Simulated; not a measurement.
## Stability checks on a candidate for Al₃GaN₄

The structure comes from a generated guess, relaxed at this level; another structure or a mixture of phases may lie lower.

Theory: DFT PBE, scalar-relativistic, plane waves, PAW. The final run on the 8-atom cell used 420 eV, a Γ-centred 12×12×4 mesh, 0.02 eV smearing and no spin polarisation.

```
Al Ga N
1.0
     3.15128    0.00000    0.00000
    -1.57564    2.72908    0.00000
     0.00000    0.00000   10.16169
Al Ga N
3 1 4
Direct
  0.66667 0.33333 0.00221
  0.66667 0.33333 0.49473
  0.00000 0.00000 0.24866
  0.00000 0.00000 0.74939
  0.66667 0.33333 0.19042
  0.66667 0.33333 0.68286
  0.00000 0.00000 0.43675
  0.00000 0.00000 0.94499
```

The zero of energy is the elements' standard structures at the same level (N₂ as a molecule); no fitted shifts are applied.

Task: These tests were run: energy against the elements; phonons on a 3×3×1 q mesh; elastic tensor. What do they show?

Result:

| test | result |
| --- | --- |
| energy against the elements | −1.131 eV/atom |
| phonons on a 3×3×1 q mesh | no imaginary mode on the mesh |
| elastic tensor | least eigenvalue 103 GPa |

It fails none of these tests. Other phases of the system weren't compared here, so this isn't yet thermodynamic stability.

The run for the phonons used a 12×12×4 k mesh. The run for the elastic tensor used a 12×12×4 k mesh.

Wall time of the runs, where recorded: PBE single point (8 atoms), 0.93 s; PBE cell relaxation (8 atoms), 9.6 s; PBE elastic-constant run (8 atoms), 8.8 min; PBE phonon run, 14 min. They ran on 4 threads of Arm Neoverse V2. The times give a sense of scale, and aren't a controlled comparison. The hosts were shared, so the times are rough. The program was a development build.
